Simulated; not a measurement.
Method: DFT PBE, scalar-relativistic, plane waves, PAW. All cells share a 420 eV cutoff and Γ-centred k meshes spaced at most about 0.3 Å⁻¹ (about 0.25 or finer for metals, 2π included). Spin is collinear.

These are static total energies at zero pressure.

Two forms of Sr₄Sc were relaxed alike.

A. (parallel moments up to 0.6 μB) Space group I4/m (No. 87), tetragonal, a = 9.072 Å, c = 5.659 Å. Sr has 9 Sr at 3.94–4.23 Å and 3 Sc at 3.99–4.06 Å; around Sc lie 12 Sr at 3.99–4.06 Å.

B. (parallel moments up to 0.5 μB) Space group P6_3mc (No. 186), hexagonal, a = 7.800 Å, c = 9.464 Å. Around Sr on a site of symmetry 3m lie 1 Sc at 3.40 Å, 3 Sr at 3.88 Å and 6 Sr at 4.21 Å; around Sr on a site of symmetry m lie 1 Sc at 3.72 Å, 5 Sr at 3.85–3.95 Å, 2 Sr at 4.21 Å and 2 Sc at 4.30 Å; Sc is surrounded by 1 Sr at 3.40 Å, 3 Sr at 3.72 Å and 6 Sr at 4.30 Å.

Task: Which form is favoured at zero pressure, and by what margin per atom?

Result: A is lower, by 148 meV/atom. A has Sr and Sc ordered on fcc sites, space group I4/m (No. 87), 46.6 Å³/atom and no gap on its mesh; B has space group P6_3mc (No. 186), 49.9 Å³/atom and no gap. Counting all near atoms (those within 1.25 times the shortest distance at each site; a plus sign parts nearer from farther groups; a slash parts the counts of unlike sites), A has Sr 12, Sc 12 and B has Sr 1+9/10, Sc 4. The denser one is the lower, and pressure would at first widen the difference. Even the lower one lies +0.24 eV/atom against the reference forms of the elements (uncorrected), so neither is stable at this level. Both come from invented guesses.

Another magnetic order may lie lower. Cells relaxed within their symmetry can be saddle points.
